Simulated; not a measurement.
## Pressure against volume in Ca3PbO

The cell was relaxed from a distorted copy of a database structure.

These are results of DFT PBE, scalar-relativistic, plane waves, PAW, not measurements. The final run on the 5-atom cell used 420 eV, a Γ-centred 8×8×8 mesh, 0.10 eV smearing and no spin polarisation.

```yaml
crystal:
  lattice:
    - [4.87436, 0.00000, 0.00000]
    - [0.00000, 4.87436, 0.00000]
    - [0.00000, 0.00000, 4.87436]
  atoms:
    - { symbol: Ca, position: [0.50000, 0.00000, 0.50000] }
    - { symbol: Ca, position: [0.50000, 0.50000, 0.00000] }
    - { symbol: Ca, position: [0.00000, 0.50000, 0.50000] }
    - { symbol: Pb, position: [0.00000, 0.00000, 0.00000] }
    - { symbol: O, position: [0.50000, 0.50000, 0.50000] }
```

The cell was set to several volumes, with shape and atoms relaxed at each where symmetry leaves them free. Pressure is positive in compression, and energies count from the lowest row.

```tsv
row	V (Å³/atom)	P (GPa)	ΔE (meV/atom)	gap on mesh (eV)
1	20.383	8.64	66.6	0.00
2	21.078	5.92	35.2	0.00
3	21.773	?	?	?
4	22.467	1.64	3.4	0.00
5	23.162	-0.03	0.0	0.00
6	23.857	-1.46	3.3	0.00
7	24.552	-2.67	12.3	0.00
8	25.479	-4.02	31.8	0.03
```

Question: Find B = −V·ΔP/ΔV from rows 4 and 6 and from rows 1 and 2, and from the two its slope B′ and its value B0 at zero pressure.

Answer: Rows 4 and 6 give −(22.467 + 23.857)/2 × (-1.46 − (1.64))/(23.857 − 22.467) = 51.7 GPa at a mean pressure of 0.09 GPa. Rows 1 and 2 give −(20.383 + 21.078)/2 × (5.92 − (8.64))/(21.078 − 20.383) = 81.1 GPa at a mean pressure of 7.28 GPa. So B′ = (81.1 − 51.7)/(7.28 − (0.09)) = 4.09 and B0 = 51.7 − 4.09 × (0.09) = 51.3 GPa. A third-order Birch–Murnaghan fit to all the energies gives B0 = 51.5 GPa and B′ = 4.3.

Question: Estimate the pressure and energy of row 3.

Answer: From row 5, V0 = 23.162 × (1 + (-0.03)/51.3) = 23.148 Å³/atom. Murnaghan's form P = (B0/B′)·[(V0/V)^B′ − 1] gives (51.3/4.09) × [(23.148/21.773)^4.09 − 1] = 3.57 GPa; the computed pressure is 3.61 GPa, so the estimate is off by -0.04 GPa. The work of compression from row 4, with the mean of the two pressures, gives ΔE = 3.4 + (3.57 + 1.64)/2 × (22.467 − 21.773)/160.2 × 1000 = 14.7 meV/atom (1 eV/Å³ = 160.2 GPa); the computed value is 14.7 meV/atom. It has no gap on its mesh.

These runs have no spin–orbit coupling, which can matter for Pb. The zero gap may come from the functional, which often closes small gaps, or the cell may be a true semimetal. All volumes keep the k mesh of the relaxed cell. A structure relaxed within its symmetry needn't be a true minimum.

Wall-clock times with 5 atoms in the input, where recorded: PBE single point (7 runs), 10 to 14 s each; PBE cell relaxation, 30 s. They ran on one thread of Arm Neoverse N1. Launch command: `dft run input.yaml --threads 1 --pin off --max-ram 2560MiB --backend cpu --events-out ev --progress --plain --runs-dir out`. Each time covers all that its run computed. The hosts were shared, so the times are rough. The program was a development build.
